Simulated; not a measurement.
A crystal relaxed with r2SCAN has space group Cm (No. 8) and a = 14.854 Å, b = 4.062 Å, c = 7.025 Å, β = 118.2°.

| atom | site | x | y | z |
| --- | --- | --- | --- | --- |
| Xx | 2a | 0.5003 | 0.5000 | 0.6658 |
| Xx | 2a | 0.7493 | 0.0000 | 0.0827 |
| S | 2a | 0.6882 | 0.5000 | 0.8631 |
| S | 2a | 0.9377 | 0.0000 | 0.2723 |
| Xx | 2a | 0.9963 | 0.5000 | 0.1644 |
| Cd | 2a | 0.7502 | 0.5000 | 0.5832 |
| S | 2a | 0.6835 | 0.0000 | 0.3420 |
| S | 2a | 0.9443 | 0.5000 | 0.7765 |

With r2SCAN the gap is 3.22 eV and direct, at Γ. With HSE06 the gap is 3.72 eV and direct, at Γ. Meshes: r2SCAN 6×6×4, HSE06 4×4×2.

Task: Which element is Xx?
A. Ca
B. Zn
C. Hg
D. Mg

Result: D. Xx is Mg: Mg3CdS4, ordered on the wurtzite lattice (Cm) with 8 atoms a cell. Mg is surrounded by 4 S at 2.46–2.47 Å; Mg is surrounded by 4 S at 2.44–2.47 Å; S is surrounded by 3 Mg at 2.45–2.46 Å and 1 Cd at 2.54 Å; S is surrounded by 4 Mg at 2.47 Å; Mg is surrounded by 4 S at 2.45–2.47 Å; Cd is surrounded by 4 S at 2.53–2.54 Å; S is surrounded by 2 Mg at 2.44–2.45 Å and 2 Cd at 2.53 Å; S is surrounded by 3 Mg at 2.46 Å and 1 Cd at 2.54 Å.

Values at 0 K without nuclear motion; spin polarisation is off, and the phase may be a hypothetical one.

Spin-orbit coupling is left out.

The meshes of the hybrids are coarse, so their gaps aren't converged to the digits shown.

Timing: 6 timed runs behind this (inputs of 8 atoms) took 35 s to 4.3 min of wall time each (median 1.7 min), on 4 threads of Arm Neoverse N1. For example: r2SCAN single point, 44 s; r2SCAN relaxation, 2.4 min; HSE06 single point, 4.3 min. Each time covers all that its run computed. The hosts were shared with other jobs. The program was a development build.
